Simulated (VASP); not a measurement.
Crystal: CeS.

```xyz
2
Lattice="0.0000 3.1249 3.1249 3.1249 0.0000 3.1249 3.1249 3.1249 0.0000" Properties=species:S:1:pos:R:3 pbc="T T T"
Ce    0.0000    0.0000    0.0000
S     1.5624    1.5624    1.5624
```

The cell comes from a database or a generator and needn't be the stable form of this composition.

Base run:

- Program: VASP 6.6.1
- Functional: PBE
- Potentials or basis: VASP PAW PBE potentials, release 64 (Ce, S)
- Cutoff: 520 eV
- k mesh: 5 × 5 × 5
- Occupations: gaussian, width 0.05 eV
- Spin: collinear spin, ferromagnetic start
- Starting moments: [1.0, 0.0] μB
- Hubbard terms: Ce f U = 4 eV

Its results: band gap on the k mesh none (metal or under the smearing width); pressure 5.5 GPa; net moment 1.31 μB per cell; site moments Ce +1.08; S -0.02 μB.

Question: The run is repeated on the same cell with these changes: hubbard terms from Ce f U = 4 eV to Ce f U = 3 eV; further incar settings from ALGO = Normal; EDIFF = 1e-07 to ALGO = Normal; EDIFF = 1e-07; NBANDS = 20. What comes out?

Answer: Band gap on the k mesh none (metal or under the smearing width); pressure 5.0 GPa; net moment 1.31 μB per cell; site moments Ce +1.07; S -0.03 μB.

Caveats: the magnetic or orbital state may not be the lowest; spin-orbit coupling is left out, which moves the levels of the heavy elements.

Timing: two timed runs behind this (PBE+U single point; inputs of 2 atoms) needed 34 s of wall time each, on one MPI rank of Intel Xeon Platinum 8559C (Emerald Rapids). Launch command: `mpirun -np 1 vasp_std > vasp.out`. The hosts were shared, so the times are rough.
